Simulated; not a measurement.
An input:

```yaml
crystal:
  lattice:
    - [4.052459318, 0.0, 0.0]
    - [-2.026229659, 3.5095327172, 0.0]
    - [0.0, 0.0, 2.4841575619]
  atoms:
    - { symbol: Fe, position: [0.0, 0.0, 0.0], spin: 2.5 }
    - { symbol: Fe, position: [0.3333333333, 0.6666666667, 0.5], spin: 2.5 }
    - { symbol: Fe, position: [0.6666666667, 0.3333333333, 0.5], spin: 2.5 }
hamiltonian:
  xc: pbesol
  pseudopotentials:
    kind: paw
    paw:
      Fe: "pseudopotentials/Fe.paw"
basis:
  ecutwfc: 420
  fft_grid_basis: typed
kpoints:
  mp_grid: { grid: [9, 9, 13], shift: [0, 0, 0] }
magnetization:
  spin_polarized: true
scf:
  occupations: { method: fermi_dirac, width: 0.05 }
relax:
  max_steps: 60
  f_tol: 0.01
  cell: {}
output:
  write_density: true
  write_potential: true
  elf: true
  volumetric_format: npy
```

Output

```
Warning: the record states the generating functional pbe (its physics header spells it `PBE`), which answers neither for hamiltonian.xc's functional nor for the pbesol family's — results may be inconsistent (PPs are generated against a specific XC)
Engine: dft, x86_64-unknown-linux-gnu
Pseudopotentials: kind: paw
Pseudopotential: Fe, paw, valence charge 16, recommended cutoff 420 eV (normal) 
Functional definition: PBEsol
  exchange = pbesol_x
  correlation = pbesol_c
Crystal: 3 atoms, lattice volume = 35.330 Å³
Basis set: ecut = 420 eV, 681 PW (Γ), exchange–correlation on 60×60×36 points (8 copies of the dense FFT grid, shifted against one another)
Bands: 34, of which v1, the nominal top of the filled ones, is band 24 counted from 1 (23 counted from 0)
Symmetry: 24 space group operations
Space group: P6/mmm (ITA 191), of the structure as read, at distance tolerance 3.3e-5 Å
Magnetic group: BNS 191.233 (UNI 1463), of the structure as read, at distance tolerance 3.3e-5 Å
k-points: 84 of 1053
Non-local potential: Fe, projectors of the file, l = 0: 3, l = 1: 2, l = 2: 3, l = 3: 1
PAW form: soft (Blöchl's): semilocal exchange-correlation on the pseudo side does not see the compensation charge
PAW frozen core: Fe, regenerated for the run's functional, and the local potential with it (the file was generated under x = pbe(κ = 0.804, μ = 0.2195149727645171), c = pbe(β = 0.06672455060314922))
PAW one-centre angular grid: Fe, 590 points (default); XC on 64 Gauss nodes
Initial density: superposition of atomic densities (chi_scale 0.1, normalization cell)
Starting moments: Σ|m| = 7.5 μB on 3 of 3 sites
Initial wavefunctions: pseudopotential atomic-orbital guess
Functional: x = pbesol(κ = 0.804, μ = 0.12345679012345678), c = pbesol(β = 0.046)
SCF iter   1: F=—  HF=-13345.633392 eV  |F-HF|=—  |Δ(HF+E_count)|=         —  Δρ=7.66e-2 (↑6.08e-2 ↓7.66e-2)  dr2=4.00e0  dr2_m=1.61e-1  M=6.806 μB ∫|m|=6.877 μB  β_m=0.30  ethr=3.10e-3  ⟨swp⟩=5.6  Hψ=19510  notcnv=0  defer=10
Mixer restart at iter 1: flushing history
SCF iter   2: F=—  HF=-13344.276277 eV  |F-HF|=—  |Δ(HF+E_count)|=    1.36e0  Δρ=4.33e-2 (↑1.19e-2 ↓4.33e-2)  dr2=4.72e-1  dr2_m=1.82e-1  M=7.049 μB ∫|m|=7.140 μB  β_m=0.38  ethr=3.10e-3  ⟨swp⟩=2.8  Hψ=10036  notcnv=0  defer=434
SCF iter   3: F=—  HF=-13344.844447 eV  |F-HF|=—  |Δ(HF+E_count)|=   5.68e-1  Δρ=2.22e-2 (↑2.22e-2 ↓1.81e-2)  dr2=1.76e-2  dr2_m=1.22e-1  M=7.160 μB ∫|m|=7.285 μB  β_m=0.69  ethr=9.83e-4  ⟨swp⟩=2.1  Hψ=7756  notcnv=0  defer=435
SCF iter   4: F=—  HF=-13345.592196 eV  |F-HF|=—  |Δ(HF+E_count)|=         —  Δρ=2.43e-2 (↑2.43e-2 ↓1.19e-2)  dr2=1.03e-1  dr2_m=8.60e-2  M=7.363 μB ∫|m|=7.540 μB  β_m=0.69  ethr=3.67e-5  ⟨swp⟩=2.9  Hψ=11727  notcnv=0  defer=437
Mixer restart at iter 4: flushing history
SCF iter   5: F=—  HF=-13345.749018 eV  |F-HF|=—  |Δ(HF+E_count)|=   1.57e-1  Δρ=3.73e-2 (↑3.73e-2 ↓7.07e-3)  dr2=3.41e-1  dr2_m=1.27e-1  M=6.886 μB ∫|m|=7.076 μB  β_m=0.45  ethr=3.67e-5  ⟨swp⟩=3.2  Hψ=13833  notcnv=0  defer=431  recentre
...
SCF converged after 10 iterations
Magnetization: 6.9775 μB (27.4887 up, 20.5113 down)
Absolute magnetization: 7.1753 μB (∫|ρ↑−ρ↓|, with the PAW one-centre terms)
Spin contamination: 0.0870 ħ² per cell (⟨S²⟩ above its minimum at these occupations)
Per-site moments (μB) at R_I (Å): [(2.4615302013935496, 0.9614716056727479), (2.2391439029286144, 0.9614716056727479), (2.239143902928615, 0.9614716056727479)]
Free energy (F): -13345.834396 eV
Harris-Foulkes:  -13345.834396 eV  (|F-HF|=0.00e0)
Internal energy: -13345.803384 eV  (E = F + TS)
E sigma→0 (E₀):  -13345.818890 eV
Entropy (-TS):   -0.031011 eV (-10.337 meV/atom)
Fermi energy:    18.650673 eV
--- Per-component energies (eV) ---
  E_band       = -629.855327
  E_kinetic    = 1054.075916
  E_local      = -6210.646504  (includes V_loc(G=0)·N_el)
  E_nonlocal   = 662.405118
  E_hartree    = 2607.182311
  E_xc         = -351.450431
  E_vxc        = -454.429022  (∫ρ·V_xc dr)
  E_paw        = -4006.852762  (= ΣΔE_a)
  E_vpaw       = -895.627970  (= ΣTr[D̂ρ^β])
  E_aug_tail   = 0.002542  (compensation charges beyond the density's cutoff)
  E_ewald      = -7101.057181
  E_core_change = 0.537605  (= ΣΔE_core)
  E_smearing   = -0.031011  (= −TS)
  E_closure    = -0.000000  (closes the sum)
  Σ components = -13345.834396   (vs F -13345.834396, Δ=0.00e0)
--- Forces (eV/Å), atoms counted from 1 ---
  atom   1  Fe    -0.00000000     0.00000000     0.00000000
  atom   2  Fe     0.00000000     0.00000000     0.00000000
  atom   3  Fe    -0.00000000    -0.00000000    -0.00000000
  max |Σ_I F_I| component: 1.39e-17 eV/Å
--- Stress (GPa, compression-positive) ---
        0.032785       0.000000      -0.000000
        0.000000       0.032785      -0.000000
       -0.000000      -0.000000      -0.039773
  P = ⅓ Tr σ = 0.0086 GPa (0.086 kbar)
--- Band table (eV; the first three rows and the last of 168) ---
  k-point 0 ↑: bands = ["-69.3144", "-69.1844", "-69.1088", "-35.5061", "-35.5061", "-35.4587", "-35.4587", "-35.2382", "-35.1495", "-35.1495", "-35.1187", "-35.0775", "9.8145", "13.9893", "15.2371", "15.2371", "15.3102", "15.3850", "15.3850", "15.6606", "16.4921", "16.4921", "17.2864", "17.2864", "17.3188", "17.3188", "18.4055", "18.4055", "24.6428", "24.6428", "24.6810", "24.6810", "27.0431", "27.2025"]
  k-point 1 ↑: bands = ["-69.3103", "-69.1810", "-69.1052", "-35.5016", "-35.5016", "-35.4555", "-35.4555", "-35.2648", "-35.1485", "-35.1485", "-35.1473", "-35.1040", "9.9975", "14.1302", "15.1594", "15.1594", "15.3176", "15.3176", "15.5080", "15.7977", "16.4820", "16.4820", "17.2448", "17.2448", "17.3431", "17.3431", "18.3444", "18.3444", "24.8253", "24.8253", "24.8842", "24.8842", "27.1004", "27.2466"]
  k-point 2 ↑: bands = ["-69.2990", "-69.1716", "-69.0952", "-35.4889", "-35.4889", "-35.4465", "-35.4465", "-35.3383", "-35.2263", "-35.1772", "-35.1459", "-35.1459", "10.5299", "14.5139", "14.9334", "14.9334", "15.1304", "15.1304", "16.0746", "16.2051", "16.4766", "16.4766", "17.1105", "17.1105", "17.4143", "17.4143", "18.2187", "18.2187", "25.3394", "25.3394", "25.4565", "25.4565", "27.2654", "27.3768"]
  k-point 83 ↓: bands = ["-66.4597", "-66.4597", "-66.3512", "-33.0822", "-33.0822", "-33.0197", "-32.8000", "-32.6865", "-32.6865", "-32.5584", "-32.5584", "-32.5042", "14.9814", "16.1044", "16.1044", "16.6287", "16.6287", "16.9482", "18.2371", "18.2371", "18.8426", "18.8426", "19.3039", "20.7662", "20.9115", "21.1681", "21.1681", "21.2734", "23.7115", "23.7115", "27.5115", "27.5115", "28.4786", "34.4798"]
--- Relaxed structure (5 steps of the walk, 5 accepted, 1 SCFs on fresh bases) ---
  F+E_penalty+E_count = -13345.83439572 eV   max|allowed force component| = 6.939e-17 eV/Å   (the final SCF, on the basis selected at the relaxed cell)
  cell:  # Å, volume = 33.9375 Å³
    - [4.100324226993726, -3.964230207306569e-35, 0.0]
    - [-2.050162113496863, 3.5509849443293566, 0.0]
    - [0.0, 0.0, 2.3308402561763586]
  atoms:
    - { symbol: Fe, position: [4.0231479910994253e-35, 4.877964863972673e-35, 0.0] }
    - { symbol: Fe, position: [0.3333333333333333, 0.6666666666666666, 0.5] }
    - { symbol: Fe, position: [0.6666666666666666, 0.3333333333333333, 0.5] }
```

Launched by

```sh
dft run input.yaml --threads 2 --pin off --max-ram 5120MiB --backend cpu --events-out ev --progress --plain --runs-dir out
```

On 2 threads of AMD EPYC 7R13 Processor (Zen 3) (shared host) this took about 36 s of wall time and 65 s of CPU time.
